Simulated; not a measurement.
**ThIr2 (MgCu2 type): equation of state**

One table from this session's results is given with a row withheld; the runs are named, their logs left out.

Method: DFT PBE, scalar-relativistic, plane waves, PAW.

2 further runs of the same task are left out: 2 that didn't finish.

## The starting structure

The structure is cubic, space group Fd-3m (No. 227). Conventional cell: a = 7.708 Å, b = 7.708 Å, c = 7.708 Å, α = 90.00°, β = 90.00°, γ = 90.00°. Th (site symmetry -43m) has 12 Ir at 3.20 Å and 4 Th at 3.34 Å as nearest neighbours. Ir (site symmetry -3m) is surrounded by 6 Ir at 2.73 Å.

Coordinates:

```xyz
6
Lattice="0.0000 3.8538 3.8538 3.8538 0.0000 3.8538 3.8538 3.8538 0.0000" Properties=species:S:1:pos:R:3 pbc="T T T"
Th    5.7808    5.7808    5.7808
Th    3.8538    3.8538    3.8538
Ir    0.9635    0.9635    0.9635
Ir    0.9635    2.8904    2.8904
Ir    2.8904    0.9635    2.8904
Ir    2.8904    2.8904    0.9635
```

An earlier run at PBE left this cell at 19.079 Å³/atom and -0.03 GPa (8×8×8 mesh).

Volume factors to run: 0.980, 1.020, 0.960, 1.040, 1.070, 1.100, 0.945.

The first run:

File input.yaml:

```yaml
crystal:
  lattice:
    - [0.0, 3.8279679737, 3.8279679737]
    - [3.8279679737, 0.0, 3.8279679737]
    - [3.8279679737, 3.8279679737, 0.0]
  atoms:
    - { symbol: Th, position: [0.75, 0.75, 0.75] }
    - { symbol: Th, position: [0.5, 0.5, 0.5] }
    - { symbol: Ir, position: [0.125, 0.125, 0.125] }
    - { symbol: Ir, position: [0.625, 0.125, 0.125] }
    - { symbol: Ir, position: [0.125, 0.625, 0.125] }
    - { symbol: Ir, position: [0.125, 0.125, 0.625] }
basis:
  ecutwfc: 420
  ecutrho_ratio: 4
kpoints:
  mp_grid: { grid: [8, 8, 8] }
hamiltonian:
  xc: pbe
scf:
  occupations: { method: gaussian, width: 0.05 }
output:
  forces: true
  stress: true
  eigenvalues: true
```

Command:

```bash
$ dft run input.yaml --threads 4 --pin off --max-ram 8192MiB --backend cpu --events-out ev --progress --plain --runs-dir out
```

Steps of the session up to this table: Scaling the volume by 0.980; At 1.020 of the relaxed volume; Scaling the volume by 0.960; At 1.040 of the relaxed volume; Scaling the volume by 1.070; Scaling the volume by 1.100; Volume × 0.945.

One of the session's tables, all rows but one given; the rest of the session is left out.

It belongs to the step «Energy and pressure against volume». 

| volume (Å³/atom) | energy (meV/atom) | pressure (GPa) |
| --- | --- | --- |
| 18.030 | 40.36 | 13.07 |
| 18.316 | 20.65 | 9.09 |
| 18.698 | 4.89 | 4.28 |
| 19.079 | 0.00 | -0.03 |
| 19.461 | ? | ? |
| 19.842 | 18.27 | -7.30 |
| 20.415 | 52.63 | -11.77 |
| 20.987 | 101.63 | -15.54 |

**Question.** Estimate the row for volume (Å³/atom) = 19.461.

Worked estimate for «energy (meV/atom)». A straight line through the neighbours (19.079, 0.00) and (19.842, 18.27) gives 0.00 + (18.27 − 0.00) × (19.461 − 19.079) / (19.842 − 19.079) = 9.15; a parabola fitted to 4 rows on both sides gives 5.02.

As computed: energy (meV/atom): 4.81; pressure (GPa): -3.87. In «energy (meV/atom)» the line misses by +4.34 and the parabola by +0.21.

Time and hardware: 8 of the runs behind this (PBE single point; inputs of 6 atoms) took 3.2 to 28 s of wall time each (median 3.7 s), on 4 threads of Arm Neoverse V1. The hosts were shared, so the times are rough. The program was a development build.
